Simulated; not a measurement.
# Migration: Zn started in the widest void in zincblende MgS, 65 atoms, charge +2

The calculation used DFT, PBEsol, PAW, plane waves.

Command:

```sh
dft run in.yaml --threads 8 --pin off --max-ram 118750MiB --runs-dir r --events-out ev --progress --plain --backend cuda --devices 0, --max-vram 170GiB
```

The input less its lattice and atoms:

```yaml
crystal:
  symmetry: { detect: false }
kpoints:
  mp_grid: { grid: [1, 1, 1], shift: [0.25, 0.25, 0.25] }
hamiltonian:
  xc: pbesol
total_charge: 2
scf:
  occupations: { method: fermi_dirac, width: 0.01 }
neb:
  images: 5
  f_tol: 0.06
  max_iterations: 90
  relax_end_points: true
```

First end, relaxed:

```
Mg S Zn
1.0
    11.30307    0.00000    0.00000
     0.00000   11.30307    0.00000
     0.00000    0.00000   11.30307
Mg S Zn
32 32 1
Direct
  0.99953 0.99971 0.99997
  0.99674 0.99690 0.49868
  0.99659 0.49837 0.99697
  0.00211 0.50063 0.50101
  0.49815 0.99683 0.99699
  0.50035 0.00232 0.50105
  0.50062 0.50072 0.00281
  0.51614 0.51622 0.51674
  0.24911 0.24926 0.00285
  0.23441 0.23473 0.51517
  0.25144 0.75344 0.99689
  0.24923 0.74790 0.50131
  0.75323 0.25159 0.99702
  0.74783 0.24936 0.50138
  0.75019 0.75034 0.00027
  0.75342 0.75364 0.49889
  0.24929 0.00212 0.24967
  0.25149 0.99704 0.75354
  0.23394 0.51615 0.23467
  0.24945 0.50055 0.74822
  0.75315 0.99679 0.25204
  0.75015 0.99983 0.75067
  0.74794 0.50086 0.24984
  0.75333 0.49842 0.75403
  0.00193 0.24945 0.24962
  0.99687 0.25164 0.75358
  0.99660 0.75346 0.25201
  0.99973 0.75027 0.75057
  0.51593 0.23418 0.23502
  0.50044 0.24957 0.74815
  0.50070 0.74811 0.24971
  0.49832 0.75347 0.75400
  0.12504 0.12519 0.12576
  0.11572 0.11591 0.63450
  0.11515 0.63483 0.11561
  0.12531 0.62464 0.62524
  0.63448 0.11544 0.11573
  0.62454 0.12540 0.62525
  0.62472 0.62483 0.12591
  0.63509 0.63523 0.63560
  0.37492 0.37510 0.14175
  0.37515 0.37535 0.60950
  0.37497 0.87502 0.12832
  0.37503 0.87507 0.62260
  0.87486 0.37518 0.12834
  0.87498 0.37521 0.62260
  0.87490 0.87517 0.12525
  0.87518 0.87536 0.62578
  0.37501 0.14062 0.37516
  0.37490 0.12830 0.87551
  0.37514 0.60936 0.37561
  0.37504 0.62198 0.87558
  0.87489 0.12820 0.37547
  0.87503 0.12493 0.87528
  0.87504 0.62224 0.37559
  0.87502 0.62554 0.87554
  0.14040 0.37531 0.37508
  0.12811 0.37509 0.87558
  0.12806 0.87504 0.37551
  0.12474 0.87523 0.87521
  0.60937 0.37532 0.37569
  0.62185 0.37515 0.87555
  0.62195 0.87520 0.37561
  0.62531 0.87521 0.87563
  0.37588 0.37646 0.37473
```

The last end differs by the jump below and was relaxed too.

Atom 65 (Zn) jumps. The converged band:

```csv
image,path length (Å),energy (eV),x of the mover (Å),y (Å),z (Å)
0,0.00,0.000,4.249,4.255,4.236
1,0.57,0.026,4.502,4.506,3.985
2,1.04,-0.021,4.742,4.745,3.743
3,1.51,-0.203,4.994,4.996,3.489
4,1.98,-0.491,5.248,5.250,3.233
5,2.45,-0.858,5.490,5.492,2.990
6,2.92,-0.986,5.650,5.652,2.830
```

Highest image (1):

```xyz
65
Lattice="11.3031 0.0000 0.0000 0.0000 11.3031 0.0000 0.0000 0.0000 11.3031" Properties=species:S:1:pos:R:3 pbc="T T T"
Mg   11.3004   11.3025   11.2979
Mg   11.3025    0.0015    5.6402
Mg   11.2531    5.6319   11.2675
Mg   11.3024    5.6410    5.6599
Mg    5.6299   11.2554   11.2676
Mg    5.6391    0.0007    5.6600
Mg    5.6684    5.6703    0.0210
Mg    5.8301    5.8321    5.9298
Mg    2.7800    2.7820    0.0420
Mg    2.7585    2.7598    5.7229
Mg    2.8361    8.5328   11.2516
Mg    2.7811    8.4407    5.7010
Mg    8.5307    2.8381   11.2519
Mg    8.4385    2.7833    5.7008
Mg    8.4826    8.4846   11.3024
Mg    8.5351    8.5369    5.6446
Mg    2.8201   11.3027    2.8392
Mg    2.8380    0.0008    8.4818
Mg    2.5546    5.8251    2.6584
Mg    2.8225    5.6421    8.4812
Mg    8.5150   11.2560    2.8487
Mg    8.4851    0.0015    8.4819
Mg    8.4634    5.6716    2.8125
Mg    8.5172    5.6342    8.5335
Mg   11.3013    2.8222    2.8393
Mg   11.3017    2.8401    8.4818
Mg   11.2536    8.5170    2.8488
Mg   11.3024    8.4871    8.4819
Mg    5.8224    2.5567    2.6593
Mg    5.6402    2.8246    8.4811
Mg    5.6699    8.4656    2.8123
Mg    5.6322    8.5192    8.5337
S     1.3964    1.3982    1.4540
S     1.3920    1.3941    7.0891
S     1.2854    7.1980    1.2834
S     1.3977    7.0279    7.0844
S     7.1954    1.2879    1.2838
S     7.0259    1.3997    7.0843
S     7.0627    7.0646    1.4204
S     7.2044    7.2065    7.2017
S     4.2408    4.2430    1.5995
S     4.2665    4.2686    6.9571
S     4.2363    9.8813    1.4458
S     4.2289    9.8680    7.0436
S     9.8794    4.2383    1.4460
S     9.8661    4.2310    7.0433
S     9.8910    9.8932    1.4087
S     9.9187    9.9208    7.0679
S     4.2619    1.5219    4.2180
S     4.2284    1.4426    9.9172
S     4.2440    6.8887    4.2415
S     4.2373    7.0364    9.9057
S     9.8659    1.4426    4.2535
S     9.9159    1.4174    9.8688
S     9.8809    7.0375    4.2467
S     9.8928    7.0777    9.8952
S     1.5214    4.2641    4.2178
S     1.4405    4.2304    9.9173
S     1.4401    9.8678    4.2535
S     1.4153    9.9180    9.8687
S     6.8858    4.2461    4.2416
S     7.0345    4.2394    9.9056
S     7.0359    9.8828    4.2467
S     7.0757    9.8949    9.8953
Zn    4.5023    4.5057    3.9854
```

**Question.** What are the barriers forward and back?

**Answer.** 0.026 eV forward and 1.012 eV back, at the single k point (¼, ¼, ¼) without its symmetry partners and without charge corrections. The two differ because the ends are different sites or relaxed into different distortions; from the lower end the barrier is the larger one. The one k point singles out an axis, so the ends can be distorted along it and jumps that symmetry makes equal can differ. The highest image climbed; that it is a first-order saddle isn't proved.

Time: 19 s of wall time on one NVIDIA GB200 with 8 processor threads, on a host shared with other runs; peak host memory 2.9 GiB.
